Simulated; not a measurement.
## Which arrangement of a defect in β-Ga2O3 is lowest?

Calculated with an electronic-structure code (density functional theory, PAW, plane waves); no spin–orbit coupling unless a column names it. Supercell Ga47AlO72, charge 0, a = 12.277 Å, b = 9.142 Å, c = 11.621 Å, α = 90.00°, β = 103.72°, γ = 90.00°, the single k point (¼, ¼, ¼) without its symmetry partners. All starts hold the same atoms, so total energies compare directly. Each was relaxed with PBEsol in a fixed cell; other functionals are single points on PBEsol atoms.

Starts (places in fractions of the cell):
- start 1: Al started on a Ga site at (0.410, 0.500, 0.602)
- start 2: Al started on a Ga site at (0.659, 0.333, 0.657)

Which start is likely to end lowest, and by about how much?

PBEsol: start 2, by 0.16 eV over the next; HSE06: start 2, by 0.11 eV over the next.

| start | PBEsol energy above the lowest (eV) | HSE06 energy above the lowest (eV) | moment (μB; PBEsol, HSE06) | nearest atoms at the end (Å) |
| --- | --- | --- | --- | --- |
| start 1 | 0.16 | 0.11 | 0 (no spin) | O 1.78, O 1.78, O 1.78, O 1.81 |
| start 2 | 0.00 | 0.00 | 0 (no spin) | O 1.89, O 1.89, O 1.89, O 1.96 |

The functionals agree on the lowest. By HSE06 the Boltzmann weight of the second against the lowest is about 0.3 at 1000 K, before site counts and vibrations.

Nearest atoms count from the first placed atom, else from the first vacant site. Each end is a point of small forces, not tested as a minimum, and a lower structure may exist that no start reached.

Cost: 5 timed runs behind this (inputs of 120 atoms) took 5.4 to 54 s of wall time each (median 6.2 s), on one NVIDIA GB200 GPU, with 8 threads of Arm Neoverse V2. Of these: PBEsol relaxation (2 runs), 5.4 to 6.2 s each; HSE06 single point (2 runs), 53 to 54 s each. This isn't a like-for-like benchmark. The hosts were shared, and the program was a development build.
